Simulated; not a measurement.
Calculated with an electronic-structure code: LuSnAu, relaxation

Launch command:

```bash
dft run input.yaml --threads 2 --pin off --max-ram 3584MiB --backend cpu --events-out ev --progress --plain --runs-dir out
```

Input:

```yaml
crystal:
  lattice:
    - [4.663572, 0.0, 0.0]
    - [-2.331786, 4.038774, 0.0]
    - [0.0, 0.0, 7.276581]
  atoms:
    - { symbol: Sn, position: [0.3333, 0.6667, 0.279] }
    - { symbol: Sn, position: [0.6666, 0.3333, 0.779] }
    - { symbol: Lu, position: [0.0, 0.0, 0.0] }
    - { symbol: Lu, position: [0.0, 0.0, 0.5] }
    - { symbol: Au, position: [0.3333, 0.6667, 0.685] }
    - { symbol: Au, position: [0.6666, 0.3333, 0.185] }
  symmetry: { tolerance: 0.0003 }
kpoints:
  mp_grid: { grid: [8, 8, 5], shift: [0, 0, 0] }
magnetization:
  spin_polarized: false
scf:
  occupations: { method: fermi_dirac, width: 0.0597 }
  lower_state_search: "off"
hamiltonian:
  pseudopotentials: { kind: paw }
  xc: pbe
basis:
  ecutwfc: 420
  fft_grid_basis: typed
relax:
  max_steps: 80
  cell: { p_target: 0.0 }
  f_tol: 0.03
output:
  forces: true
  stress: true
  eigenvalues: true
  bader: true
  populations: true
  elf: true
  write_potential: true
  volumetric_format: npy
  dos:
    e_range: [-12, 8]
    de: 0.05
    projected: { site_lists: { Au: [Au], Lu: [Lu], Sn: [Sn] } }
checkpoint:
  read: saved_state
```

Origin of the cell: a known structure type with other elements, at an estimated volume, so it need not be a known compound.

The saved state is a converged single point of the same cell.

Steps («new basis» is an SCF on plane waves selected anew at the same cell):

```csv
step,ΔF (meV/atom),max force component (eV/Å),P (GPa),volume (Å³),SCF iterations,step was
1,0.0,0.318,0.42,137.06,8,accepted
2,-8.4,0.048,0.02,139.10,8,accepted
3,-8.4,0.034,0.03,139.22,8,accepted
4,-8.5,0.001,-0.01,139.27,7,accepted
5,-8.6,0.001,-0.01,139.27,7,new basis
```

The starting structure.

Space group P6_3mc (No. 186); the run's cell has a = 4.664 Å, b = 4.664 Å, c = 7.277 Å, α = 90.00°, β = 90.00°, γ = 120.00°. Shortest distances: Au–Sn 2.78 Å, Au–Lu 3.01 Å, Lu–Sn 3.14 Å.

The relaxed structure.

Space group P6_3mc (No. 186); the run's cell has a = 4.668 Å, b = 4.668 Å, c = 7.382 Å, α = 90.00°, β = 90.00°, γ = 120.00°. Shortest distances: Au–Sn 2.81 Å, Au–Lu 2.95 Å, Lu–Sn 3.18 Å.

```
CELL_PARAMETERS angstrom
4.66760 0.00000 0.00000
-2.33380 4.04226 0.00000
0.00000 0.00000 7.38160
ATOMIC_POSITIONS crystal
Sn 0.33333 0.66667 0.28092
Sn 0.66667 0.33333 0.78092
Lu 0.00000 0.00000 0.01017
Lu 0.00000 0.00000 0.51017
Au 0.33333 0.66667 0.67290
Au 0.66667 0.33333 0.17290
```

```
Free energy lowered by                                                                 : 8.6 meV/atom
Volume change                                                                          : 1.62 %
Final pressure                                                                         : -0.01 GPa
Relaxation steps listed                                                                : 5
Formation energy (elements under the same functional, gases as molecules, uncorrected) : -0.726 eV/atom
Gap on the mesh                                                                        : none (metal)
```

Caveats: no spin-orbit coupling, though heavy elements are present; the relaxation held the start's symmetry, so the end may be a saddle point.

It ran for 120 s on 2 threads of Intel(R) Xeon(R) Platinum 8375C CPU @ 2.90GHz (Ice Lake) (shared host), peak memory 0.67 GiB, from a saved density.
